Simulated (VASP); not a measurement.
**CsI in VASP 6.6.1, single-point calculation**

INCAR

```
ISIF = 2
ENCUT = 500
LCHARG = .FALSE.
PREC = Accurate
SIGMA = 0.02
LWAVE = .FALSE.
NBANDS = 15
NELM = 92
IBRION = -1
EDIFF = 1E-7
NSW = 0
ISMEAR = -1
LASPH = .TRUE.
GGA = PE
LREAL = .FALSE.
```

KPOINTS

```
KPOINTS created by Atomic Simulation Environment
0
Monkhorst-Pack
6 6 6
0 0 0
```

POSCAR

```
Cs I
 1.0000000000000000
     0.0000000000000000    3.8932108014808100    3.8932108014808100
     3.8932108014808100   -0.0000000000000000    3.8932108014808100
     3.8932108014808100    3.8932108014808100   -0.0000000000000000
 Cs  I
   1   1
Cartesian
 -0.0000000000000000 -0.0000000000000000 -0.0000000000000000
  3.8932108014808100  3.8932108014808100  3.8932108014808100
```

The recommended PBE PAW datasets give the neutral cell 16 valence electrons.

Command

```
mpirun -np 1 vasp_std
```

OSZICAR

```
N       E                     dE             d eps       ncg     rms          rms(c)
DAV:   1     0.892682213462E+02    0.89268E+02   -0.56734E+03   840   0.826E+02
DAV:   2     0.303917649906E+01   -0.86229E+02   -0.77705E+02  1241   0.135E+02
DAV:   3    -0.550579252973E+01   -0.85450E+01   -0.85027E+01  1078   0.475E+01
DAV:   4    -0.564226559014E+01   -0.13647E+00   -0.13645E+00  1089   0.742E+00
DAV:   5    -0.564394669367E+01   -0.16811E-02   -0.16811E-02  1158   0.815E-01    0.160E+00
DAV:   6    -0.550376867194E+01    0.14018E+00   -0.15444E-01  1078   0.159E+00    0.118E+00
DAV:   7    -0.549111221507E+01    0.12656E-01   -0.12916E-01  1120   0.146E+00    0.679E-01
DAV:   8    -0.550372951940E+01   -0.12617E-01   -0.14205E-02   882   0.618E-01    0.830E-02
DAV:   9    -0.550458142430E+01   -0.85190E-03   -0.14725E-03  1127   0.185E-01    0.691E-02
DAV:  10    -0.550483070471E+01   -0.24928E-03   -0.29125E-04   882   0.931E-02    0.409E-02
DAV:  11    -0.550483266522E+01   -0.19605E-05   -0.58658E-05  1092   0.349E-02    0.492E-03
DAV:  12    -0.550483991435E+01   -0.72491E-05   -0.11056E-05   903   0.200E-02    0.780E-03
DAV:  13    -0.550484008140E+01   -0.16706E-06   -0.66181E-07  1148   0.393E-03    0.220E-03
DAV:  14    -0.550484018816E+01   -0.10675E-06   -0.15307E-07   916   0.224E-03    0.890E-04
DAV:  15    -0.550484024340E+01   -0.55245E-07   -0.30828E-08   784   0.926E-04
   1 F= -.55048402E+01 E0= -.55048402E+01  d E =-.301261E-11
```

From OUTCAR

```
k-points           NKPTS =     28   k-points in BZ     NKDIM =     28   number of bands    NBANDS=     15

   NELECT =      16.0000    total number of electrons

   dimension x,y,z NGX =    40 NGY =   40 NGZ =   40
   dimension x,y,z NGXF=    80 NGYF=   80 NGZF=   80

  energy-cutoff  :      500.00
  volume of cell :      118.02
      direct lattice vectors                 reciprocal lattice vectors
     0.000000000  3.893210801  3.893210801    -0.128428699  0.128428699  0.128428699
     3.893210801  0.000000000  3.893210801     0.128428699 -0.128428699  0.128428699
     3.893210801  3.893210801  0.000000000     0.128428699  0.128428699 -0.128428699

 k-points in reciprocal lattice and weights: KPOINTS created by Atomic Simulation Env
   0.08333333  0.08333333  0.08333333       0.009
   0.25000000  0.08333333  0.08333333       0.028
   0.41666667  0.08333333  0.08333333       0.028
  -0.41666667  0.08333333  0.08333333       0.028
  -0.25000000  0.08333333  0.08333333       0.028
  -0.08333333  0.08333333  0.08333333       0.028
   0.25000000  0.25000000  0.08333333       0.028
   0.41666667  0.25000000  0.08333333       0.056
   ...

 E-fermi :  -0.2688

 k-point     1 :       0.0833    0.0833    0.0833
  band No.  band energies     occupation
      1     -20.6558      2.00000
      2     -10.9114      2.00000
      3      -7.4548      2.00000
      4      -7.4548      2.00000
      5      -7.4516      2.00000
      6      -0.7812      2.00000
      7      -0.7381      2.00000
      8      -0.7381      2.00000
      9       3.3443      0.00000
     10       4.9368      0.00000
     11       5.0182      0.00000
     12       5.0182      0.00000
     13       5.6028      0.00000
     14       5.6028      0.00000
     15       8.3186      0.00000

 k-point     2 :       0.2500    0.0833    0.0833
  band No.  band energies     occupation
      1     -20.6534      2.00000
      2     -10.9227      2.00000
      3      -7.4710      2.00000
      4      -7.4504      2.00000
      5      -7.4339      2.00000
      6      -1.0660      2.00000
      7      -0.8748      2.00000
      8      -0.7849      2.00000
      9       3.9618      0.00000
     10       4.8601      0.00000
     11       5.2513      0.00000
     12       5.5514      0.00000
     13       5.9392      0.00000
     14       6.2376      0.00000
     15       9.1778      0.00000

 k-point     3 :       0.4167    0.0833    0.0833
  band No.  band energies     occupation
      1     -20.6497      2.00000
      2     -10.9393      2.00000
      3      -7.4754      2.00000
      4      -7.4540      2.00000
      5      -7.4197      2.00000
      6      -1.3737      2.00000
      7      -1.0177      2.00000
      8      -0.9527      2.00000
      9       4.8536      0.00000
     10       5.2812      0.00000
     11       5.9523      0.00000
     12       6.3678      0.00000
     13       6.7158      0.00000
     14       7.3124      0.00000
     15       8.2238      0.00000

 ...

  Total        0.1862015      0.1862015      0.1862015     -0.0000000     -0.0000000      0.0000000
  in kB        2.5277844      2.5277844      2.5277844     -0.0000000     -0.0000000      0.0000000
  external PRESSURE =       2.5277844 kB  Pullay stress =       0.0000000 kB

 POSITION                                       TOTAL-FORCE (eV/Angst)
 -----------------------------------------------------------------------------------
      0.00000      0.00000      0.00000         0.000000      0.000000      0.000000
      3.89321      3.89321      3.89321         0.000000      0.000000      0.000000
 -----------------------------------------------------------------------------------
    total drift:                                0.000000     -0.000000     -0.000000

  FREE ENERGIE OF THE ION-ELECTRON SYSTEM (eV)
  ---------------------------------------------------
  free  energy   TOTEN  =        -5.5048402434 eV

  energy  without entropy=       -5.5048402434  energy(sigma->0) =       -5.50484024
```

It converged. Results: gap between bands v and c on the k mesh 4.08 eV; least direct gap on the k mesh 4.08 eV; pressure 0.3 GPa. Band v is the last that the valence electrons fill when counted band by band, and c is the next.

The shifted mesh misses Γ, so a band edge there is missed.

On sound settings PBE gives a gap of 3.91 eV on its mesh and a pressure of 0.3 GPa for the intended cell.

The run took about 41 s on one core of a shared host (Intel Xeon Platinum 8488C) and held 0.26 GiB at most.
